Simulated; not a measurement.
A free-standing sheet of 5 atoms a cell, a = 3.283 Å, b = 3.283 Å, 5.46 Å between its outer atoms.

Level of theory: DFT PBE+D3(BJ), scalar-relativistic, plane waves, PAW. Cutoff 420 eV; k points 12×12×1 on the computed 5-atom cell (Γ-centred); Gaussian smearing, width 0.10 eV; no spin polarisation. The sheet is isolated along c (Coulomb cut-off).

Path Γ–M–K–Γ, 16 steps a segment, one row in 4; levels in eV from the Fermi level, bands counted among those of the PAW valence electrons:

```
k (1/Å) point band 21  band 22  band 23  band 24  band 25  band 26
  0.000      Γ    -1.13    -1.13    -0.38     0.66     1.42     1.42
  0.276           -1.41    -0.39     0.07     1.11     1.57     1.74
  0.552           -2.23     0.23     0.56     1.22     2.22     2.59
  0.829           -2.38     0.95     1.12     1.28     2.66     2.90
  1.105      M    -2.42     0.92     1.64     1.74     2.70     3.13
  1.264           -2.02     1.19     1.48     1.52     2.80     3.08
  1.424           -1.50     0.99     1.14     1.79     2.88     3.05
  1.583           -0.85     0.39     0.77     2.23     2.69     3.08
  1.743      K    -0.17    -0.17     0.50     2.55     2.55     2.94
  2.062           -0.92    -0.33     1.55     2.15     2.52     3.12
  2.381           -1.17    -0.76     1.36     1.91     2.15     2.65
  2.700           -1.15    -0.71     0.29     1.36     1.44     1.96
  3.018      Γ    -1.13    -1.13    -0.38     0.66     1.42     1.42
```

```
Band gap on the sampled k points : none (metal)
Work function                    : 5.05 eV
```

Q: It is made of N and S and Ta. What are its formula and structure?

A: Ta$_{2}$S$_{2}$N.

```
CELL_PARAMETERS angstrom
3.28335 0.00000 0.00000
-1.64168 2.84347 0.00000
0.00000 0.00000 36.37143
ATOMIC_POSITIONS crystal
Ta 0.33333 0.66667 0.49871
Ta 0.66667 0.33333 0.43609
N 0.00000 0.00000 0.46740
S 0.66667 0.33333 0.54244
S 0.33333 0.66667 0.39236
```

Other structures weren't ruled out.

Spin-orbit coupling is left out, which matters for the bands of heavy elements. Spin polarisation was left out, and a magnetic state may lie lower.

Timing: the PBE+D3(BJ) single point behind this (5 atoms in its input) took 3 min of wall time on one thread (processor not recorded). The program was a development build.
